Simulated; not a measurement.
Suppose TiO takes space group P6_3mc (No. 186), with Ti on 2b; O on 2b. The guess for TiO was made by a generator: close-packed metal layers stacked AB, with sites between them filled layer by layer (elements of the layers in order: Ti Ti).

Method: DFT PBE, scalar-relativistic, plane waves, PAW. Cutoff 420 eV, Γ-centred mesh, Gaussian smearing, no spin polarisation.

The zero of energy is the elements' standard structures at the same level (O₂ as a molecule); no fitted shifts are applied.

Problem. Predict the relaxed structure.

Solution.

Space group P6_3mc (No. 186). a = 3.013 Å, b = 3.013 Å, c = 6.068 Å, α = 90.00°, β = 90.00°, γ = 120.00°
| atom | site | symmetry | x | y | z |
| --- | --- | --- | --- | --- | --- |
| Ti | 2b | 3m. | 0.3333 | 0.6667 | 0.0298 |
| O | 2b | 3m. | 0.3333 | 0.6667 | 0.3433 |

It has the wurtzite type. Around Ti lie 1 O at 1.90 Å and 3 O at 2.08 Å; around O lie 1 Ti at 1.90 Å and 3 Ti at 2.08 Å. Another local minimum with the same sites may exist.

Problem. Where does its energy lie, and is it a metal?

Solution. The formation energy is −2.234 eV/atom. The gap on the 12×12×6 mesh of the 4-atom cell is 0.28 eV. Whether it is stable depends on the other phases of the system, which aren't compared here.

The last run used Gaussian smearing of 0.02 eV. Kohn–Sham gaps at this level usually fall short of measured ones. Small gaps are read on the mesh alone, and bands can cross between its points. Symmetry constrained the relaxation, so the result can be a saddle point.

Wall-clock times with 4 atoms in the input, where recorded: PBE single point, 18 s; PBE cell relaxation (2 runs), 66 s to 2.3 min each. They ran on one thread of Arm Neoverse N1. Launch command: `dft run input.yaml --threads 1 --pin off --max-ram 2560MiB --backend cpu --events-out ev --progress --plain --runs-dir out`. The times give a sense of scale, and aren't a controlled comparison. The hosts were shared, so the times are rough. The program was a development build.
